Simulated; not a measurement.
# TiC/AlN/TiC under bias

What current flows through TiC/AlN/TiC, and is the curve linear and symmetric? Both electrodes are TiC rock salt(111); the barrier is AlN wurtzite(0001) (whole bilayers). In the first transport cell, after relaxation, the nearest pair of electrode and barrier is C–N at 2.96 Å, at a slant, at the lower face and C–Al at 2.02 Å, along the normal, at the upper one. All share a net of side 3.062 Å, which strains the lower electrode by +0.0 % and the barrier by -2.2 %, against typed lattice constants near PBE's. The first steps treat the bulk electrodes alone.

Method: PBE DFT, plane waves, PAW files, in the first sound run; inputs show where later runs differ.

## (1) Set-up

The structure is cubic, space group Fm-3m (No. 225). Conventional cell: a = 4.330 Å, b = 4.330 Å, c = 4.330 Å, α = 90.00°, β = 90.00°, γ = 90.00°. Ti has 6 C at 2.17 Å nearest. Nearest to C lie 6 Ti at 2.17 Å. Farther neighbours are not listed.

## (2) Layer spacing of the electrode

The electrode is held to the junction's net and relaxed along the normal; its spacing is used for the ideal lead layers.

File input.yaml:

```yaml
crystal:
  lattice:
    - [3.062, 0.0, 0.0]
    - [-1.531, 2.6517697864, 0.0]
    - [0.0, 0.0, 7.4993896798]
  atoms:
    - { symbol: Ti, position: [0.0, 0.0, 0.0] }
    - { symbol: C, position: [0.3333333333, 0.6666666667, 0.1666666667] }
    - { symbol: Ti, position: [0.6666666667, 0.3333333333, 0.3333333333] }
    - { symbol: C, position: [0.0, 0.0, 0.5] }
    - { symbol: Ti, position: [0.3333333333, 0.6666666667, 0.6666666667] }
    - { symbol: C, position: [0.6666666667, 0.3333333333, 0.8333333333] }
kpoints:
  mp_grid: { grid: [12, 12, 4] }
scf:
  occupations: { method: fermi_dirac, width: 0.1 }
  max_iter: 150
hamiltonian:
  xc: pbe
relax:
  f_tol: 0.01
  max_steps: 40
  cell: { fix: [a, b, angles] }
```

Command:

```console
$ dft run input.yaml --threads 8 --pin off --max-ram 16384MiB --backend cpu --events-out ev --progress --plain --runs-dir out
```

Numbers of over 12 decimals in the logs are rounded to 6 here.

Log:

```text
Engine: dft, aarch64-unknown-linux-gnu
Pseudopotentials: kind: paw
Pseudopotential: Ti, paw, valence charge 12, recommended cutoff 420 eV (normal), Ti.paw
Pseudopotential: C, paw, valence charge 4, recommended cutoff 420 eV (normal), C.paw
Functional definition: PBE
  parameter kappa = 0.804
  parameter beta = 0.066725
  exchange = pbe_x(kappa = kappa, mu = beta*pi^2/3)
  correlation = pbe_c(beta = beta)
Crystal: 6 atoms, lattice volume = 60.893 Å³
Basis set: ecut = 420 eV, 1213 PW (Γ), exchange–correlation on 48×48×108 points (8 copies of the dense FFT grid, shifted against one another)
Bands: 30, of which v1, the nominal top of the filled ones, is band 24 counted from 1 (23 counted from 0)
Symmetry: 36 space group operations
Space group: R-3m (ITA 166), of the structure as read, at distance tolerance 3.9e-5 Å
k-points: 69 of 576
Non-local potential: Ti, projectors of the file, l = 0: 3, l = 1: 2, l = 2: 3, l = 3: 1
Non-local potential: C, projectors of the file, l = 0: 2, l = 1: 2, l = 2: 1
PAW form: soft (Blöchl's): semilocal exchange-correlation on the pseudo side does not see the compensation charge
PAW one-centre angular grid: Ti, 590 points (default); XC on 64 Gauss nodes
PAW one-centre angular grid: C, 110 points (default); XC on 64 Gauss nodes
Initial density: superposition of atomic densities (neutral atoms: chi_scale 0, normalization atom), corrected by the library's trained network
Initial wavefunctions: pseudopotential atomic-orbital guess
Functional: x = pbe(κ = 0.804, μ = 0.219515), c = pbe(β = 0.066725)
SCF iter   1: F=—  HF=-8256.832055 eV  |F-HF|=—  |Δ(HF+E_count)|=         —  Δρ=3.69e-3  dr2=5.80e-3  ethr=1.77e-3  ⟨swp⟩=4.0  Hψ=7763  notcnv=0
preconditioner: auto → Kerker (q_TF=auto, 2.622 Å⁻¹)  [metal: Δε(μ)=0.066 eV  Ē_g=6.767 eV  σ=0.100 eV  W_gap=0.16  n_scr=24 (ndim 8)  ℏωp=23.3 eV  f_vac=0.000  D(μ)=0.86/eV (n_scr^D=2)]
SCF iter   2: F=—  HF=-8256.830900 eV  |F-HF|=—  |Δ(HF+E_count)|=   1.16e-3  Δρ=1.75e-3  dr2=8.55e-4  ethr=1.21e-5  ⟨swp⟩=2.2  Hψ=3172  notcnv=0
SCF iter   3: F=—  HF=-8256.830934 eV  |F-HF|=—  |Δ(HF+E_count)|=   3.46e-5  Δρ=9.80e-4  dr2=2.86e-4  ethr=1.78e-6  ⟨swp⟩=2.2  Hψ=2543  notcnv=0
SCF iter   4: F=—  HF=-8256.830941 eV  |F-HF|=—  |Δ(HF+E_count)|=   6.89e-6  Δρ=1.25e-4  dr2=7.44e-6  ethr=5.96e-7  ⟨swp⟩=2.3  Hψ=2616  notcnv=0
SCF iter   5: F=—  HF=-8256.830860 eV  |F-HF|=—  |Δ(HF+E_count)|=   8.15e-5  Δρ=2.36e-5  dr2=2.01e-7  ethr=1.55e-8  ⟨swp⟩=2.0  Hψ=2895  notcnv=0
SCF iter   6: F=-8256.830860 eV  HF=-8256.830860 eV  |F-HF|=8.00e-10  |Δ(HF+E_count)|=   1.21e-9  Δρ=7.33e-6  dr2=2.19e-8  ethr=2.08e-10  ⟨swp⟩=4.0  Hψ=6117  notcnv=0
SCF 1 converged in 6 iterations: F = -8256.830860 eV  dr2 = 2.19e-8
  greatest PAW one-centre occupation: 0.999 electrons in one spin orbital (limit 2), on the Ti atom at site 4 (counted from 0), in its partial waves of l = 0
relax step   1: F+E_penalty+E_count = -8256.83085981 eV  Δ(F+E_penalty+E_count) = +0.000e0 eV  max|allowed force component| = 4.600e-26 eV/Å  Δτ_max = 0.0000 Å  P = +0.525 GPa  Ω = 60.893 Å³  fix = [a, b, alpha, beta, gamma]  reactions: a +0.508, b +0.508 GPa  (6 SCF iters, dr2 threshold 1.00e-7 eV, accepted)
Crystal: 6 atoms, lattice volume = 60.982 Å³
Initial density: handed on by an earlier stage of this run
Initial wavefunctions: those handed on with the density
iter 1 solved again at ethr=2.33e-7 eV; its pass at ethr=3.10e-3 eV (dr2=1.12e-4 eV) is discarded
SCF iter   1: F=—  HF=-8256.830909 eV  |F-HF|=—  |Δ(HF+E_count)|=         —  Δρ=3.70e-4  dr2=1.02e-4  ethr=2.33e-7  ⟨swp⟩=2.0  Hψ=10238  notcnv=0
preconditioner: auto → Kerker (q_TF=auto, 2.622 Å⁻¹)  [metal: Δε(μ)=0.059 eV  Ē_g=6.778 eV  σ=0.100 eV  W_gap=0.15  n_scr=24 (ndim 8)  ℏωp=23.3 eV  f_vac=0.000  D(μ)=0.85/eV (n_scr^D=2)]
SCF iter   2: F=—  HF=-8256.830823 eV  |F-HF|=—  |Δ(HF+E_count)|=   8.62e-5  Δρ=1.25e-4  dr2=6.32e-6  ethr=2.12e-7  ⟨swp⟩=2.0  Hψ=2903  notcnv=0
SCF iter   3: F=—  HF=-8256.830822 eV  |F-HF|=—  |Δ(HF+E_count)|=   8.09e-7  Δρ=6.08e-5  dr2=1.51e-6  ethr=1.25e-9  ⟨swp⟩=4.1  Hψ=6454  notcnv=0
SCF iter   4: F=-8256.830822 eV  HF=-8256.830822 eV  |F-HF|=3.11e-8  |Δ(HF+E_count)|=   1.62e-7  Δρ=1.38e-5  dr2=8.71e-8  ethr=1.25e-9  ⟨swp⟩=4.0  Hψ=6149  notcnv=0
SCF 2 converged in 4 iterations: F = -8256.830822 eV  dr2 = 8.71e-8
relax step   2: F+E_penalty+E_count = -8256.83082230 eV  Δ(F+E_penalty+E_count) = +3.751e-5 eV  max|allowed force component| = 1.063e-26 eV/Å  Δτ_max = 0.0000 Å  P = +0.152 GPa  Ω = 60.982 Å³  energy of the carried Pulay correction = -1.518e-4 eV  fix = [a, b, alpha, beta, gamma]  reactions: a +0.302, b +0.302 GPa  (4 SCF iters, dr2 threshold 6.00e-7 eV, accepted)
Crystal: 6 atoms, lattice volume = 60.964 Å³
iter 1 solved again at ethr=1.01e-8 eV; its pass at ethr=3.10e-3 eV (dr2=4.84e-6 eV) is discarded
SCF iter   1: F=—  HF=-8256.830932 eV  |F-HF|=—  |Δ(HF+E_count)|=         —  Δρ=7.69e-5  dr2=4.43e-6  ethr=1.01e-8  ⟨swp⟩=2.0  Hψ=10230  notcnv=0
preconditioner: auto → Kerker (q_TF=auto, 2.622 Å⁻¹)  [metal: Δε(μ)=0.056 eV  Ē_g=6.783 eV  σ=0.100 eV  W_gap=0.14  n_scr=24 (ndim 8)  ℏωp=23.3 eV  f_vac=0.000  D(μ)=0.84/eV (n_scr^D=2)]
SCF iter   2: F=—  HF=-8256.830863 eV  |F-HF|=—  |Δ(HF+E_count)|=   6.90e-5  Δρ=2.17e-5  dr2=1.93e-7  ethr=9.22e-9  ⟨swp⟩=2.0  Hψ=2905  notcnv=0
SCF iter   3: F=-8256.830863 eV  HF=-8256.830863 eV  |F-HF|=5.09e-9  |Δ(HF+E_count)|=   2.72e-8  Δρ=8.98e-6  dr2=2.54e-8  ethr=1.15e-10  ⟨swp⟩=4.1  Hψ=6220  notcnv=0
SCF 3 converged in 3 iterations: F = -8256.830863 eV  dr2 = 2.54e-8
relax step   3: F+E_penalty+E_count = -8256.83086300 eV  Δ(F+E_penalty+E_count) = -4.069e-5 eV  max|allowed force component| = 1.145e-26 eV/Å  Δτ_max = 0.0000 Å  P = +0.230 GPa  Ω = 60.964 Å³  energy of the carried Pulay correction = -1.199e-4 eV  fix = [a, b, alpha, beta, gamma]  reactions: a +0.345, b +0.345 GPa  (3 SCF iters, dr2 threshold 5.53e-8 eV, accepted)
Initial wavefunctions: pseudopotential atomic-orbital guess (no wavefunctions were taken with the density)
iter 1 solved again at ethr=3.11e-8 eV; its pass at ethr=3.10e-3 eV (dr2=1.49e-5 eV) is discarded
SCF iter   1: F=—  HF=-8256.831074 eV  |F-HF|=—  |Δ(HF+E_count)|=         —  Δρ=1.24e-5  dr2=3.64e-8  ethr=3.11e-8  ⟨swp⟩=3.2  Hψ=12256  notcnv=0
preconditioner: auto → Kerker (q_TF=auto, 2.622 Å⁻¹)  [metal: Δε(μ)=0.056 eV  Ē_g=6.782 eV  σ=0.100 eV  W_gap=0.14  n_scr=24 (ndim 8)  ℏωp=23.3 eV  f_vac=0.000  D(μ)=0.85/eV (n_scr^D=2)]
SCF iter   2: F=—  HF=-8256.831004 eV  |F-HF|=—  |Δ(HF+E_count)|=   7.00e-5  Δρ=6.66e-6  dr2=9.76e-9  ethr=7.58e-11  ⟨swp⟩=2.4  Hψ=3477  notcnv=0
SCF iter   3: F=—  HF=-8256.831004 eV  |F-HF|=—  |Δ(HF+E_count)|=   5.21e-9  Δρ=2.27e-6  dr2=3.33e-9  ethr=2.03e-11  ⟨swp⟩=2.0  Hψ=3482  notcnv=0
SCF iter   4: F=—  HF=-8256.831004 eV  |F-HF|=—  |Δ(HF+E_count)|=  6.06e-10  Δρ=4.35e-7  dr2=6.06e-11  ethr=6.94e-12  ⟨swp⟩=2.0  Hψ=2835  notcnv=0
SCF iter   5: F=-8256.831004 eV  HF=-8256.831004 eV  |F-HF|=5.46e-12  |Δ(HF+E_count)|=  1.09e-11  Δρ=9.75e-8  dr2=5.78e-12  ethr=1.00e-12  ⟨swp⟩=4.0  Hψ=6079  notcnv=0
SCF 4 converged in 5 iterations: F = -8256.831004 eV  dr2 = 5.78e-12
relax step   4: F+E_penalty+E_count = -8256.83100449 eV  Δ(F+E_penalty+E_count) = -1.415e-4 eV  max|allowed force component| = 2.389e-27 eV/Å  Δτ_max = 0.0000 Å  P = +0.232 GPa  Ω = 60.964 Å³  fix = [a, b, alpha, beta, gamma]  reactions: a +0.346, b +0.346 GPa  stress off target by 4.31e-3 GPa on what of the cell is left free  SCF on the basis re-selected at this cell (its energy is not comparable with the rows above)  (5 SCF iters)
basis re-selected at this cell: Δ(F+E_penalty+E_count) = -1.415e-4 eV, ΔP = +0.003 GPa vs the last step (what re-selecting the basis moved, of the pressure what is left beyond the Pulay correction that the steps carried, after the strain that the cell walked since its last selection, with what the two solves' SCF thresholds leave and, on support functions, any second-order correction that the steps lacked; it is no m [...]
SCF converged after 5 iterations
Free energy (F): -8256.831004 eV
Harris-Foulkes:  -8256.831004 eV  (|F-HF|=5.46e-12)
Internal energy: -8256.801707 eV  (E = F + TS)
E sigma→0 (E₀):  -8256.816356 eV
Entropy (-TS):   -0.029297 eV (-4.883 meV/atom)
Fermi energy:    14.701900 eV
--- Per-component energies (eV) ---
  E_band       = -332.972388
  E_kinetic    = 1086.965403
  E_local      = -2326.647323  (includes V_loc(G=0)·N_el)
  E_nonlocal   = 95.876219
  E_hartree    = 944.391367
  E_xc         = -442.252246
  E_vxc        = -552.292131  (∫ρ·V_xc dr)
  E_paw        = -3435.707672  (= ΣΔE_a)
  E_vpaw       = -525.657776  (= ΣTr[D̂ρ^β])
  E_aug_tail   = 0.000452  (compensation charges beyond the density's cutoff)
  E_ewald      = -4179.427906
  E_smearing   = -0.029297  (= −TS)
  E_closure    = -0.000000  (closes the sum)
  Σ components = -8256.831004   (vs F -8256.831004, Δ=0.00e0)
--- Forces (eV/Å), atoms counted from 1 ---
  atom   1  Ti     0.00000000     0.00000000     0.00000000
  atom   2  C      0.00000000     0.00000000     0.00000000
  atom   3  Ti     0.00000000    -0.00000000    -0.00000000
  atom   4  C      0.00000000     0.00000000     0.00000000
  atom   5  Ti     0.00000000     0.00000000     0.00000000
  atom   6  C     -0.00000000     0.00000000    -0.00000000
  max |Σ_I F_I| component: 2.90e-27 eV/Å
--- Stress (GPa, compression-positive) ---
        0.346088       0.000000       0.000000
        0.000000       0.346088       0.000000
        0.000000       0.000000       0.004313
  P = ⅓ Tr σ = 0.2322 GPa (2.322 kbar)
--- Relaxed structure (3 steps of the walk, 3 accepted, 1 SCFs on fresh bases) ---
  F+E_penalty+E_count = -8256.83100449 eV   max|allowed force component| = 2.389e-27 eV/Å   (the final SCF, on the basis selected at the relaxed cell)
  cell:  # Å, volume = 60.9636 Å³
    - [3.062000, 0, 0]
    - [-1.531000, 2.651770, 0]
    - [0, 0, 7.508098]
  atoms:
    - { symbol: Ti, position: [0, 0, 0] }
    - { symbol: C, position: [0.333333, 0.666667, 0.166667] }
    - { symbol: Ti, position: [0.666667, 0.333333, 0.333333] }
    - { symbol: C, position: [0, 0, 0.5] }
    - { symbol: Ti, position: [0.333333, 0.666667, 0.666667] }
    - { symbol: C, position: [0.666667, 0.333333, 0.833333] }
```

It took 5.9 s on 8 threads of Arm Neoverse N1, shared host; peak memory 0.5 GiB.

Relaxation path:

```csv
step,energy less that of the first step (eV),largest force component (eV/Å),pressure (GPa),volume (Å³)
1,0.0000,0.0000,0.52,60.89
2,0.0000,0.0000,0.15,60.98
3,0.0000,0.0000,0.23,60.96
4*,-0.0001,0.0000,0.23,60.96
```

Relaxation steps marked * repeat the geometry before them on a plane-wave basis chosen anew for their cell, so energy and pressure can jump there.

Forces are held to the 36 operations that the run works with; a distortion that breaks them can't arise in this run.

```csv
cell as run,before,after,change
a (Å),3.062,3.062,+0.0 %
b (Å),3.062,3.062,+0.0 %
c (Å),7.499,7.508,+0.1 %
volume (Å³/atom),10.15,10.16,+0.1 %
```

Final coordinates:

```xyz
6
Lattice="3.0620 0.0000 0.0000 -1.5310 2.6518 0.0000 0.0000 0.0000 7.5081" Properties=species:S:1:pos:R:3 pbc="T T T"
Ti    0.0000    0.0000    0.0000
C     0.0000    1.7678    1.2513
Ti    1.5310    0.8839    2.5027
C     0.0000    0.0000    3.7540
Ti    0.0000    1.7678    5.0054
C     1.5310    0.8839    6.2567
```

Numbers from this step:

- free energy: -8256.8310 eV
- Fermi energy: 14.70 eV
- pressure: 0.2322 GPa

(Part 1 of 4 ends here.)

[Logs are printed without paths, hosts, clocks, repeated set-up lines and the standing remarks that a program may print on its own settings, such as how far it seeks lower states.]

[Hosts, paths, dates, database ids (printed as entryN), source tags and the programs' standing remarks are cut or masked in the printed files.]
